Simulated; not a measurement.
TeRh (P4/nmm)

All numbers below come from DFT PBE, scalar-relativistic, plane waves, PAW.

Plane waves to 420 eV, a k mesh through Γ of 10×10×6 on the computed 4-atom cell and Gaussian smearing (0.10 eV); no spin polarisation.

The structure is relaxed at this level of theory with its symmetry kept, and needn't be the ground state of this composition.

Space group P4/nmm (No. 129), tetragonal, a = 4.029 Å, c = 6.101 Å. Around Te lie 4 Rh at 2.61 Å; Rh is surrounded by 4 Te at 2.61 Å and 4 Rh at 2.85 Å.

```json
{
 "Volume per atom": "24.75 Å³",
 "Formation energy from the elements' standard states (uncorrected)": "-0.282 eV/atom",
 "Kohn–Sham band gap": "none (metal)",
 "Density of states at the Fermi level": "4.1 states/eV per cell",
 "Orbital (Löwdin) character within 0.5 eV of the Fermi level": "Rh 4d 52 %, Te 5p 40 %",
 "Bader charge by site (e)": "Te (2 in the cell) 0.20, Rh (2 in the cell) -0.20"
}
```

Spin-orbit coupling is left out, which matters for the bands of heavy elements. The cell holds layers, chains or molecules and no dispersion correction was added, so their binding is poorly described.

The cell was found from a structure generator's guess, not taken from experiment. Löwdin shares on free-atom orbitals overweight diffuse shells.

Wall time of the runs with 4 atoms in the input, where recorded: PBE cell relaxation (2 runs), 16 to 86 s each; PBE single point, 81 s. They ran on one thread of Intel Xeon at 2.7 GHz. Each time covers all that its run computed. The hosts were shared with other jobs. The program was a development build.
